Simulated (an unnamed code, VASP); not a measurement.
# BiN in two plane-wave programs, part 2 of 2

Aim: how closely do two programs agree when they are given the same cell, functional and k mesh? The cell is generated by rule, not measured, and may not be a known phase. The cell is taken from a series of runs on this material, whose earlier steps may have relaxed, scaled, displaced or heated it; both programs get it as it stands.

VASP 6.6.1 and the unnamed code.

So far: Set-up; the unnamed code: zone-centre phonons, PBEsol; VASP: zone-centre phonons, PBEsol.

**3. VASP: zone-centre phonons, PBEsol (continued)**

Level of this step: PBEsol; plane waves and PAW (Bi_d, N); invented cell (VASP).

Numbers of over 12 decimals in the logs are rounded to 6 here.

Parts of OUTCAR (step 3):

```text
ion  position               nearest neighbor table
   1  0.983  0.983  0.000-   2 2.31   2 2.31   2 2.56   2 2.56
   2  0.600  0.100  0.500-   1 2.31   1 2.31   1 2.56   1 2.56

  LATTYP: Found a body centered orthorhombic cell.
 ALAT       =     3.5543679496
 B/A-ratio  =     1.0799885935
 C/A-ratio  =     1.4172162143

 Subroutine GETGRP returns: Found  4 space group operations
 (whereof  4 operations were pure point group operations)

The static configuration has the point symmetry C_2v.

 Found    280 irreducible k-points:

   k-points           NKPTS =    280   k-points in BZ     NKDIM =    280   number of bands    NBANDS=     16

   dimension x,y,z NGX =    30 NGY =   30 NGZ =   30
   dimension x,y,z NGXF=    60 NGYF=   60 NGZF=   60

   ENCUT  =  600.0 eV  44.10 Ry    6.64 a.u.   7.25  7.25  7.25*2*pi/ulx,y,z

   NELECT =      20.0000    total number of electrons

 k-points in reciprocal lattice and weights: Automatic mesh
   0.00000000  0.00000000  0.00000000       0.001
   0.08333333 -0.00000000  0.00000000       0.002
   0.16666667  0.00000000  0.00000000       0.002
   0.25000000  0.00000000 -0.00000000       0.002
   0.33333333  0.00000000  0.00000000       0.002
   0.41666667  0.00000000  0.00000000       0.002
   0.50000000  0.00000000 -0.00000000       0.001
   0.00000000  0.08333333 -0.00000000       0.002
   0.08333333  0.08333333 -0.00000000       0.005
[...]
-0.41666667 -0.41666667  0.41666667       0.001
   0.50000000  0.50000000  0.50000000       0.001

 average (electrostatic) potential at core
       1-102.3007       2 -60.0917

  Total        0.0194219     -0.0034106      0.0036069      0.0000000      0.0000000      0.0000000
  in kB        0.9055052     -0.1590124      0.1681634      0.0000000      0.0000000      0.0000000
  external PRESSURE =       0.3048854 kB  Pullay stress =       0.0000000 kB

  energy-cutoff  :      600.00
  volume of cell :       34.36
      direct lattice vectors                 reciprocal lattice vectors
    -1.777183975  2.518653945  1.919338421     0.000000000  0.198518737  0.260506430
     1.777183975 -2.518653945  1.919338421     0.281343973  0.000000000  0.260506430
     1.777183975  2.518653945 -1.919338421     0.281343973  0.198518737  0.000000000

 POSITION                                       TOTAL-FORCE (eV/Angst)
 -----------------------------------------------------------------------------------
      0.00000      0.00000      3.77480         0.000000     -0.000000      0.024295
      0.00000      2.51865      0.38281        -0.000000      0.000000     -0.024295
 -----------------------------------------------------------------------------------
    total drift:                                0.000000      0.000000      0.000073

 Eigenvectors and eigenvalues of the dynamical matrix
 ----------------------------------------------------

   1 f  =    9.852939 THz    61.907844 2PiTHz  328.658680 cm-1    40.748465 meV
             X         Y         Z           dx          dy          dz
      0.000000  0.000000  3.774799     0.000000    0.000000   -0.250817
      0.000000  2.518654  0.382814     0.000000    0.000000    0.968034

   2 f  =    5.958911 THz    37.440945 2PiTHz  198.767890 cm-1    24.644066 meV
             X         Y         Z           dx          dy          dz
      0.000000  0.000000  3.774799    -0.251058   -0.000000    0.000000
      0.000000  2.518654  0.382814     0.967972   -0.000000    0.000000

   3 f  =    3.698627 THz    23.239161 2PiTHz  123.372927 cm-1    15.296287 meV
             X         Y         Z           dx          dy          dz
      0.000000  0.000000  3.774799    -0.000000   -0.252282   -0.000000
      0.000000  2.518654  0.382814     0.000000    0.967654    0.000000

   4 f/i=    0.002421 THz     0.015211 2PiTHz    0.080751 cm-1     0.010012 meV
             X         Y         Z           dx          dy          dz
      0.000000  0.000000  3.774799     0.000000    0.000000    0.968034
      0.000000  2.518654  0.382814     0.000000    0.000000    0.250817

   5 f/i=    0.002943 THz     0.018492 2PiTHz    0.098171 cm-1     0.012172 meV
             X         Y         Z           dx          dy          dz
      0.000000  0.000000  3.774799     0.967972    0.000000   -0.000000
      0.000000  2.518654  0.382814     0.251058    0.000000    0.000000

   6 f/i=    0.006505 THz     0.040871 2PiTHz    0.216976 cm-1     0.026902 meV
             X         Y         Z           dx          dy          dz
      0.000000  0.000000  3.774799     0.000000   -0.967654    0.000000
      0.000000  2.518654  0.382814     0.000000   -0.252282    0.000000

 ELASTIC MODULI CONTR FROM IONIC RELAXATION (kBar)
 Direction    XX          YY          ZZ          XY          YZ          ZX
 --------------------------------------------------------------------------------
 XX        -290.9645    -61.4971   -468.3668      0.0000      0.0000      0.0000
 YY         -61.4971    -12.9978    -98.9921      0.0000      0.0000      0.0000
 ZZ        -468.3668    -98.9921   -753.9318      0.0000      0.0000      0.0000
 XY           0.0000      0.0000      0.0000      0.0000      0.0000      0.0000
 YZ           0.0000      0.0000      0.0000      0.0000   -399.6600      0.0000
 ZX           0.0000      0.0000      0.0000      0.0000      0.0000  -1037.7471
 --------------------------------------------------------------------------------
```

**4. Side by side**

Known differences besides the potentials themselves: the cutoff is 420 eV in the unnamed code and 600 eV in VASP; the unnamed code makes its cores anew for this functional, VASP keeps those of its PBE data sets. Total energies have different zeros and are not compared.

Both answers:

```
             quantity  unnamed  VASP  difference
optical mode 1 (cm⁻¹)   119.9  123.4     -2.82 %
optical mode 2 (cm⁻¹)   194.0  198.8     -2.38 %
optical mode 3 (cm⁻¹)   326.5  328.7     -0.67 %
```

Modes are paired by rising frequency, not by their patterns, so a pair may set unlike modes beside each other; they are those without the splitting of longitudinal modes.

**5. Results**

```json
{
  "r.m.s. difference of the optical zone-centre modes, each program's sorted by frequency (zone-centre phonons, PBEsol)": "3.6 cm⁻¹",
  "difference in optical mode 1 (zone-centre phonons, PBEsol)": "-2.8 %"
}
```

In words: The r.m.s. difference of the optical zone-centre modes, each program's sorted by frequency is 3.6 cm⁻¹ (zone-centre phonons, PBEsol). Among the rows given in per cent, the largest difference of the zone-centre phonons, PBEsol pair is in optical mode 1, -2.8 %. How closely two codes agree says nothing of how well the functional describes the real material.

What the underlying runs cost (DFPT phonons, PBEsol, BiN, 2 atoms, k-mesh 12×12×12), on shared hosts:

| program | cutoff | hardware | wall time |
| --- | --- | --- | --- |
| VASP | 600 eV | 2 MPI ranks of AMD EPYC 9R45 (Zen 5) | not given |
| unnamed code | 420 eV | 4 threads of Arm Neoverse V1 | 25 s |

[Lines on the potential files, build, host, timing and source positions are cut from VASP's logs without a mark.]

[Logs are printed without paths, hosts, clocks, repeated set-up lines and the standing remarks that a program may print on its own settings, such as how far it seeks lower states.]

[Hosts, paths, dates, database ids (printed as entryN), source tags and the programs' standing remarks are cut or masked in the printed files.]

[VASP runs that did not converge can be left out without a line of their own.]
